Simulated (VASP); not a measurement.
**From an unnamed-code input to VASP: CsI (distorted zincblende)**

Unnamed-code input

```yaml
crystal:
  lattice:
    - [-0.0687, 4.4552, 4.3267]
    - [4.2822, -0.1065, 4.3645]
    - [4.2132, 4.424, -0.0375]
  atoms:
    - { symbol: Cs, position: [0.0069, 0.0047, 0.9979] }
    - { symbol: I, position: [0.2621, 0.2367, 0.2414] }
kpoints:
  mp_grid: { grid: [4, 4, 4] }
hamiltonian:
  xc: pbe
scf:
  occupations: { method: fermi_dirac, width: 0.02 }
  n_extra_bands: 4
output:
  forces: true
  stress: true
  eigenvalues: true
```

Q: Write VASP inputs for this cell and level of theory.

A: 

INCAR

```
ENCUT = 520
ISMEAR = -1
NSW = 0
EDIFF = 1E-7
LREAL = .FALSE.
SIGMA = 0.02
LCHARG = .FALSE.
IBRION = -1
LWAVE = .FALSE.
NBANDS = 15
NELM = 120
GGA = PE
LASPH = .TRUE.
ISIF = 2
PREC = Accurate
```

KPOINTS

```
KPOINTS created by Atomic Simulation Environment
0
Gamma
4 4 4
0 0 0
```

POSCAR

```
Cs I
 1.0000000000000000
    -0.0687000000000000    4.4551999999999996    4.3266999999999998
     4.2821999999999996   -0.1065000000000000    4.3644999999999996
     4.2131999999999996    4.4240000000000004   -0.0375000000000000
 Cs  I
   1   1
Cartesian
  4.2240045899999998  4.4449499300000008  0.0129461300000000
  2.0126569499999998  2.2104529700000000  2.1580527199999997
```

VASP ran with the recommended PBE PAW datasets (16 valence electrons in the cell). Other inputs would serve too.

```tsv
	unnamed code	VASP
gap between bands v and c on the k mesh	3.70 eV	3.69 eV
least direct gap on the k mesh	3.83 eV	3.83 eV
pressure	0.0 GPa	0.0 GPa
largest force	0.16 eV/Å	0.17 eV/Å
```

Datasets and cutoffs are each program's own. VASP's cell holds 16 valence electrons and the unnamed code's 26. The unnamed code's stress includes a Pulay correction; VASP's doesn't.

The PBE single point behind this (2 atoms in its input) took 1.8 min (wall time) on one MPI rank of Intel Xeon Platinum 8488C. The command was `mpirun -np 1 vasp_std`. The host was shared with other jobs.
